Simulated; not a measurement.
**AlP and its competing phases**

Theory: DFT PBE, scalar-relativistic, plane waves, PAW. All cells share a 420 eV cutoff and Γ-centred k meshes spaced at most about 0.3 Å⁻¹ (about 0.25 or finer for metals, 2π included). No spin polarisation.

Energies over the elements count from the elements' standard structures at the same level, with no fitted energy shifts. The references include black phosphorus.

All energies are static (0 K, no zero-point motion). The reference form of P is held partly by dispersion forces, which this level lacks.

The competitors are the elements and 1 reference phase of this chemical system (from databases or known types: AlP), relaxed at the same level; other known phases may be missing.

The candidate was reached from: ordered vacancies on the anion sites of cadmium iodide.

```
Al P
1.0
     5.27073   -1.89575    0.00000
     5.27073    1.89575    0.00000
    -0.02904    0.00000    3.81978
Al P
2 2
Direct
  0.00000 0.00000 0.00000
  0.50000 0.50000 0.50000
  0.15741 0.15741 0.50057
  0.84259 0.84259 0.49943
```

Question: Where does it stand against these competitors?

Answer: Not the lowest form: another structure of the same formula lies lower. Its formation energy is 0.077 eV/atom. The lowest competing phase at this composition is this:

| phase | space group | source | share of atoms | ΔE_f (eV/atom) |
| --- | --- | --- | --- | --- |
| AlP | F-43m (No. 216) | Materials Project | 1.0000 | -0.633 |

The candidate lies 0.71 eV/atom above this phase. The candidate matches no cell in the subsets of the Crystallography Open Database and the Materials Project at hand. The margin is far too high for a likely synthesis.
